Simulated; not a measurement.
# Structure search for HgPtSeF3

Computed with DFT PBE, scalar-relativistic, plane waves, PAW. All cells share a 420 eV cutoff and Γ-centred k meshes spaced at most about 0.3 Å⁻¹ (about 0.25 or finer for metals, 2π included). No spin polarisation.

Energies over the elements count from the elements' standard structures at the same level (F₂ as a molecule), with no fitted energy shifts. The references include crystalline Hg.

These are static total energies at zero pressure. Larger cells and other orderings weren't all tried, so the list isn't exhaustive. No dispersion correction is applied, so the spacing and binding between layers, chains or molecules are poorly described (P1, P4mm), and this can change margins and order among such cells. Spin–orbit coupling, which can matter for Hg and Pt, is left out. In P1, P4mm, Immm an odd number of electrons in the primitive cell allows no gap without spin; a larger cell or a magnetic state could open one. A magnetic state wasn't ruled out in cells without spin, among them P1, P4mm, Immm. The reference form of Se is held partly by dispersion forces, which this level lacks.

Invented guesses were relaxed alike, and ends that match in structure were merged. ΔE counts from the first row. Coordination counts F atoms around Hg, Pt and Se (those within 1.25 times the shortest such distance or 1.15 times the sum of covalent radii; a plus sign parts nearer from farther groups; the shortest distance is added where it is long for a bond).

```csv
#,reached from,type and space group,atoms,Å³/atom,coordination,ΔE (meV/atom),gap on mesh (eV)
1,"a relaxed cell, shaken at random and relaxed again",P1 (No. 1),6,20.8,"Hg 8 from 3.4 Å, Pt 1, Se 2",0,0.00
2,random cell,P4mm (No. 99),6,20.1,"Hg 8 from 3.4 Å, Pt 1, Se 4",28,0.00
3,random cell,Immm (No. 71),6,19.1,"Hg 4 from 2.5 Å, Pt 2, Se 4+8 from 3.2 Å",218,0.00
```

The lowest: Space group P1 (No. 1), triclinic, a = 4.147 Å, b = 4.147 Å, c = 7.252 Å, α = 91.2°, β = 90.6°, γ = 92.1°. Hg is surrounded by 4 Pt at 2.87–2.99 Å; Pt has 1 F at 1.98 Å, 1 Se at 2.26 Å and 4 Hg at 2.87–2.99 Å; Se has 2 F at 1.82 Å and 1 Pt at 2.26 Å; F on its first site is surrounded by 1 Se at 1.82 Å; F on its second site has 1 Se at 1.82 Å; 1 more site not described. Its energy over the elements is −0.97 eV/atom. Whether it is stable depends on the other phases of the system, which aren't compared here. An observed structure of this formula, if there is one, may be missing.

```cif
data_structure
_symmetry_space_group_name_H-M 'P1'
_symmetry_Int_Tables_number 1
_cell_length_a 4.1466
_cell_length_b 4.1468
_cell_length_c 7.2520
_cell_angle_alpha 91.158
_cell_angle_beta 90.618
_cell_angle_gamma 92.138
_cell_volume 124.58
loop_
_atom_site_label
_atom_site_type_symbol
_atom_site_symmetry_multiplicity
_atom_site_Wyckoff_symbol
_atom_site_fract_x
_atom_site_fract_y
_atom_site_fract_z
_atom_site_occupancy
Hg1 Hg 1 a 0.48474 0.48693 0.30796 1
Pt1 Pt 1 a 0.98333 0.98517 0.29111 1
Se1 Se 1 a 0.98518 0.98297 0.97945 1
F1 F 1 a 0.55904 0.98558 0.91503 1
F2 F 1 a 0.98936 0.55614 0.91458 1
F3 F 1 a 0.99835 0.00321 0.56368 1
```

The second: Space group P4mm (No. 99), tetragonal, a = 4.061 Å, c = 7.311 Å. Around Hg lie 4 Pt at 2.88 Å; around Pt lie 1 F at 1.98 Å, 1 Se at 2.27 Å and 4 Hg at 2.88 Å; around Se lie 4 F at 2.06 Å and 1 Pt at 2.27 Å; around F on a site of symmetry 2mm lie 2 Se at 2.06 Å; 1 more site not described. Counting F atoms around Hg, Pt and Se, the first has Hg 8 from 3.4 Å, Pt 1, Se 2 and the second has Hg 8 from 3.4 Å, Pt 1, Se 4. Cells relaxed within their symmetry can be saddle points.

```cif
data_structure
_symmetry_space_group_name_H-M 'P4mm'
_symmetry_Int_Tables_number 99
_cell_length_a 4.0612
_cell_length_b 4.0612
_cell_length_c 7.3108
_cell_angle_alpha 90.000
_cell_angle_beta 90.000
_cell_angle_gamma 90.000
_cell_volume 120.58
loop_
_atom_site_label
_atom_site_type_symbol
_atom_site_symmetry_multiplicity
_atom_site_Wyckoff_symbol
_atom_site_fract_x
_atom_site_fract_y
_atom_site_fract_z
_atom_site_occupancy
Hg1 Hg 1 b 0.50000 0.50000 0.69422 1
Pt1 Pt 1 a 0.00000 0.00000 0.71570 1
Se1 Se 1 a 0.00000 0.00000 0.02574 1
F1 F 2 c 0.00000 0.50000 0.07370 1
F2 F 1 a 0.00000 0.00000 0.44514 1
```

Some types were kept out of the candidates beforehand, so the set may lack a known form.
